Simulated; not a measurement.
Structure: B₃Sb₂P, ordered on the zincblende lattice (Imm2) with 6 atoms a cell, at its r2SCAN minimum. The symmetry is Imm2 (No. 44, orthorhombic); a = 3.534 Å, b = 10.615 Å, c = 5.022 Å in the conventional setting, 15.70 Å³ an atom. P has 4 B at 1.95–2.07 Å; B has 2 P at 2.07 Å and 2 Sb at 2.28 Å; Sb has 4 B at 2.24–2.28 Å; B has 1 P at 1.95 Å and 3 Sb at 2.24–2.27 Å.

```
P B Sb
1.0
    -1.76687    5.30769    2.51114
     1.76687   -5.30769    2.51114
     1.76687    5.30769   -2.51114
P B Sb
1 3 2
Direct
  0.99429 0.99429 0.00000
  0.20768 0.70768 0.50000
  0.62169 0.77285 0.84884
  0.92401 0.77285 0.15116
  0.33716 0.00117 0.33599
  0.66518 0.00117 0.66401
```

The questions ask for values computed with a PAW code on this geometry. Simulation only: non-magnetic, and no claim that this is the phase found in nature.

Given (8×8×8 mesh): With PBE the valence top lies at Γ and the conduction bottom at G₀–X (0.60 of the way from G₀), 0.48 eV higher; the smallest vertical gap, at X, is 0.90 eV.

Problem. What does PBE+SOC give for the gap (8×8×8 mesh)?

Solution. The PBE+SOC gap is indirect, 0.46 eV (Γ to G₀–X (0.62 of the way from G₀)), below the direct gap of 0.90 eV at X. The gap differs by -0.02 eV from PBE's.

Problem. How does the gap change from PBE to r2SCAN (8×8×8)?

Solution. r2SCAN gives an indirect gap of 0.59 eV, from Γ to G₀–X (0.62 of the way from G₀); the least direct gap is 1.04 eV at X. The gap differs by +0.11 eV from PBE's.

Problem. What does HSE06 give for the gap (6×6×6 mesh)?

Solution. The HSE06 gap is indirect, 1.03 eV (Γ to G₀–X (0.62 of the way from G₀)), below the direct gap of 1.48 eV at X. The gap differs by +0.55 eV from PBE's.

Problem. What does PBE0 give for the gap (6×6×6 mesh)?

Solution. The PBE0 gap is indirect, 1.69 eV (Γ to G₀–X (0.62 of the way from G₀)), below the direct gap of 2.16 eV at X. The gap differs by +1.21 eV from PBE's.

Only the levels marked +SOC include spin-orbit coupling.

Where an edge lies off the special points, it is a point of the mesh or the k point where a search put PBE's edge or least direct gap, reused for the other functionals, whose own edges may lie a little apart.

Run times: 7 timed runs behind this (inputs of 6 atoms) took 19 s to 11 min of wall time each (median 92 s), on 4 threads of Intel Xeon at 2.5 GHz (Skylake/Cascade Lake). For example: PBE band structure, 19 s; r2SCAN single point, 27 s; r2SCAN relaxation, 92 s; PBE relaxation, 1.8 min; PBE0 single point, 11 min; HSE06 single point, 11 min. Launch command: `dft run input.yaml --threads 4 --pin off --max-ram 6451MiB --backend cpu --events-out ev --progress --plain --runs-dir out`. The times give a sense of scale, and aren't a controlled comparison. The hosts were shared, and the program was a development build.
